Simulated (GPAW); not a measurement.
# Si (P6/mmm) in GPAW: settings compared, part 2 of 2

GPAW 26.7.0. The steps go on from the part before.

## 4. Relaxation of cell and atoms, PBEsol

Contents of run.py:

```python
from ase.filters import FrechetCellFilter
from ase.io import read, write
from ase.optimize import BFGS
from gpaw import GPAW, PW, setup_paths

setup_paths.insert(0, '.')

atoms = read('POSCAR')

calc = GPAW(mode=PW(600),
            xc='PBEsol',
            kpts={'size': (8, 8, 10), 'gamma': True},
            occupations={'name': 'fermi-dirac', 'width': 0.05},
            nbands=11,
            convergence={'density': 1e-05, 'forces': 0.0001},
            maxiter=150,
            txt='gpaw.txt')
atoms.calc = calc
opt = BFGS(FrechetCellFilter(atoms), trajectory='relax.traj', logfile='-')
done = opt.run(fmax=0.02, steps=100)
calc.write('gs.gpw')
write('result.traj', atoms)
print('Converged:', done)
print('Cell:', atoms.cell.cellpar().round(4))
print('Volume:', round(atoms.get_volume(), 4))
print(atoms.get_scaled_positions().round(5))
```

Contents of POSCAR:

```
Si
1.0
    4.1209498811      0.0000000000      0.0000000000
   -2.0604749406      3.5688472848      0.0000000000
    0.0000000000      0.0000000000      2.6547900000
Si
2
Direct
    0.3333300000      0.6666700000      0.5000000000
    0.6666633333      0.3333366667      0.5000000000
```

Potentials or basis: PAW data sets generated in the run's folder for this functional, pw.

The run is started by

```bash
$ gpaw-setup -f PBEsol Si
$ OMP_NUM_THREADS=1 python run.py
```

gpaw.txt:

```text
__  _  _
 | _ |_)|_||  |
 |__||  | ||/\| - 26.7.0

Input parameters:
  mode=PW(ecut=600.0),
  convergence={'density': 1e-05, 'forces': 0.0001},
  kpts=MonkhorstPack(size=(8, 8, 10), gamma=True),
  maxiter=150,
  nbands=11,
  occupations=Occupations(name='fermi-dirac', width=0.05),
  xc=XC(name='PBEsol')

Diagonalizing LCAO Hamiltonian
Converting LCAO to pw mode

        Si  Si

Atoms  # Å, Bohr magnetons
|   | symbol |         x |        y |        z |    initial magnetic moments |
|---|--------|-----------|----------|----------|-----------------------------|
| 0 |     Si | -0.000021 | 2.379243 | 1.327395 | ( 0.0000,  0.0000,  0.0000) |
| 1 |     Si |  2.060454 | 1.189628 | 1.327395 | ( 0.0000,  0.0000,  0.0000) |

Unit cell  # Å
| periodic |         x |        y |        z |  lengths |     angles |
|----------|-----------|----------|----------|----------|------------|
|      yes |  4.120950 | 0.000000 | 0.000000 | 4.120950 |  90.000000 |
|      yes | -2.060475 | 3.568847 | 0.000000 | 4.120950 |  90.000000 |
|      yes |  0.000000 | 0.000000 | 2.654790 | 2.654790 | 120.000000 |

Number of symmetries: 4
Symmetry operations  # r_c * U_cc + t_c -> r_c
|   | kind |            matrix            |
|---|------|------------------------------|
| 0 |  E   |  1, 0, 0,  0, 1, 0,  0, 0, 1 |
| 1 |  σ   |  1, 0, 0,  0, 1, 0,  0, 0,-1 |
| 2 |  σ   |  0,-1, 0, -1, 0, 0,  0, 0, 1 |
| 3 |  C2  |  0,-1, 0, -1, 0, 0,  0, 0,-1 |
[... 109 lines left out ...]
SCF iterations
|iter     | |      energy | eigst |  dens |force |
|---------|-|-------------|-------|-------|------|
|iter:   1| |  -10.836716 | -0.05 |       |      |
|iter:   2| |  -10.834801 | -2.44 | -0.95 |      |
|iter:   3| |  -10.782112 | -2.60 | -0.98 |      |
|iter:   4| |  -10.780310 | -3.39 | -1.54 |      |
|iter:   5| |  -10.780471c| -5.23 | -2.34 |      |
|iter:   6| |  -10.780477c| -6.76 | -3.17 |      |
|iter:   7| |  -10.780478c| -7.89c| -3.80 |      |
|iter:   8| |  -10.780478c| -7.57c| -4.24 |      |
|iter:   9| |  -10.780478c| -8.35c| -4.86 |      |
|iter:  10| |  -10.780478c| -9.56c| -5.66c|      |
|iter:  11| |  -10.780478c|-10.67c| -6.30c|-5.44c|

Converged in 11 steps
Energy contributions relative to reference atoms: (reference = -15743.393420)

Energy contributions:
  Kinetic:          11.051748
  Coulomb:          -9.411127
  Zero:             -0.025962
  External:          0.000000
[... 183 lines left out ...]
|iter:   6| |  -10.782118c| -8.86c| -5.05c|      |
|iter:   7| |  -10.782118c| -9.83c| -5.55c|-6.53c|

Converged in 7 steps
Energy contributions relative to reference atoms: (reference = -15743.393420)

Energy contributions:
  Kinetic:          11.389225
  Coulomb:          -9.669702
  Zero:             -0.026375
  External:          0.000000
  Xc:              -12.472163
  Entropy:          -0.006206
  Spinorbit:         0.000000
  ----------------------------
  Free energy:     -10.785221
  Extrapolated:    -10.782118
[... 19 lines left out ...]
No gap
No difference between direct/indirect transitions

Stress tensor  # eV/Ang^3
|        x |        y |        z |
|----------|----------|----------|
| 0.006124 | 0.000000 | 0.000000 |
| 0.000000 | 0.006124 | 0.000000 |
| 0.000000 | 0.000000 | 0.011721 |

Forces  # eV/Ang
|        x |        y |       z |
|----------|----------|---------|
| -0.00000 |  0.00000 | 0.00000 |  # Si   0
|  0.00000 | -0.00000 | 0.00000 |  # Si   1

Interpolating wave functions to new cell

        Si  Si

Atoms  # Å, Bohr magnetons
|   | symbol |         x |        y |        z |    initial magnetic moments |
|---|--------|-----------|----------|----------|-----------------------------|
| 0 |     Si | -0.000021 | 2.367138 | 1.314533 | ( 0.0000,  0.0000,  0.0000) |
| 1 |     Si |  2.049971 | 1.183575 | 1.314533 | ( 0.0000,  0.0000,  0.0000) |

Unit cell  # Å
| periodic |         x |         y |         z |  lengths |     angles |
|----------|-----------|-----------|-----------|----------|------------|
|      yes |  4.099984 | -0.000000 | -0.000000 | 4.099984 |  90.000000 |
|      yes | -2.049992 |  3.550690 |  0.000000 | 4.099984 |  90.000000 |
|      yes |  0.000000 | -0.000000 |  2.629067 | 2.629067 | 120.000002 |

Number of symmetries: 4
Symmetry operations  # r_c * U_cc + t_c -> r_c
|   | kind |            matrix            |
|---|------|------------------------------|
| 0 |  E   |  1, 0, 0,  0, 1, 0,  0, 0, 1 |
| 1 |  σ   |  1, 0, 0,  0, 1, 0,  0, 0,-1 |
| 2 |  σ   |  0,-1, 0, -1, 0, 0,  0, 0, 1 |
| 3 |  C2  |  0,-1, 0, -1, 0, 0,  0, 0,-1 |
[... 109 lines left out ...]
SCF iterations
|iter     | |      energy | eigst |  dens |force |
|---------|-|-------------|-------|-------|------|
|iter:   1| |  -10.786565 | -2.63 |       |      |
|iter:   2| |  -10.786342 | -5.45 | -2.01 |      |
|iter:   3| |  -10.784795c| -4.38 | -2.03 |      |
|iter:   4| |  -10.784721c| -5.37 | -2.76 |      |
|iter:   5| |  -10.784719c| -6.45 | -3.41 |      |
|iter:   6| |  -10.784719c| -7.74c| -4.47 |      |
|iter:   7| |  -10.784719c| -8.72c| -4.98 |      |
|iter:   8| |  -10.784719c| -9.61c| -5.60c|      |
|iter:   9| |  -10.784719c|-10.34c| -6.48c|-6.87c|

Converged in 9 steps
Energy contributions relative to reference atoms: (reference = -15743.393420)

Energy contributions:
  Kinetic:          12.666062
  Coulomb:         -10.647653
  Zero:             -0.027888
  External:          0.000000
  Xc:              -12.772094
  Entropy:          -0.006293
  Spinorbit:         0.000000
  ----------------------------
  Free energy:     -10.787865
  Extrapolated:    -10.784719
[... 19 lines left out ...]
No gap
No difference between direct/indirect transitions

Stress tensor  # eV/Ang^3
|         x |         y |        z |
|-----------|-----------|----------|
| -0.000402 |  0.000000 | 0.000000 |
|  0.000000 | -0.000402 | 0.000000 |
|  0.000000 |  0.000000 | 0.000026 |

Forces  # eV/Ang
|        x |        y |       z |
|----------|----------|---------|
|  0.00000 | -0.00000 | 0.00000 |  # Si   0
| -0.00000 |  0.00000 | 0.00000 |  # Si   1

# Writing to gs.gpw (mode='')
```

Results:

| Quantity | Value |
| --- | --- |
| Free energy | -10.7879 eV |
| Relaxed volume | 19.14 Å³/atom |
| Relaxed cell | a = 4.100 Å, b = 4.100 Å, c = 2.629 Å, α = 90.00°, β = 90.00°, γ = 120.00° |
| Space group after relaxing (to 0.05 Å) | P6/mmm (No. 191) |
| Energy gained by relaxing | 2.1 meV/atom |
| Ionic steps | 3 |
| Pressure after relaxing | 0.0 GPa |
| Band gap on the k mesh | none (metal or under the smearing width) |

The path:
| step | energy change (eV) | largest force (eV/Å) | pressure (GPa) | volume (Å³) |
| --- | --- | --- | --- | --- |
| 1 | 0.0000 | 0.0000 | -1.62 | 39.04 |
| 2 | -0.0016 | 0.0000 | -1.28 | 38.88 |
| 3 | -0.0042 | 0.0000 | 0.04 | 38.27 |

Final structure:
```
Si
1.0
     4.09998    0.00000    0.00000
    -2.04999    3.55069    0.00000
     0.00000    0.00000    2.62907
Si
2
Direct
  0.33333 0.66667 0.50000
  0.66666 0.33334 0.50000
```

Caveat: the real-space grid changes only in steps as the cell moves.

## 5. The runs side by side

```csv
level,potentials or basis,optimizer,fmax,max steps,gap on the mesh (eV),pressure (GPa),relaxed volume (Å³/atom)
PBE,"GPAW PAW data sets (gpaw-data 1.2.1), pw",FIRE,0.05 eV/Å,40,none,0.2,19.55
LDA,"the program's PAW data sets (release 1.2.1) made for this functional, pw",LBFGS,0.01 eV/Å,100,none,0.0,18.84
PBEsol,"PAW data sets generated in the run's folder for this functional, pw",BFGS,0.02 eV/Å,100,none,0.0,19.14
```

Alike in all rows: task relaxation of cell and atoms; no spin polarisation; cell relaxed; k mesh 8 × 8 × 10; cutoff (eV) 600; smearing fermi-dirac 0.05 eV.

Caveats: the real-space grid changes only in steps as the cell moves.

Absolute energies hang on the potentials; compare differences alone.
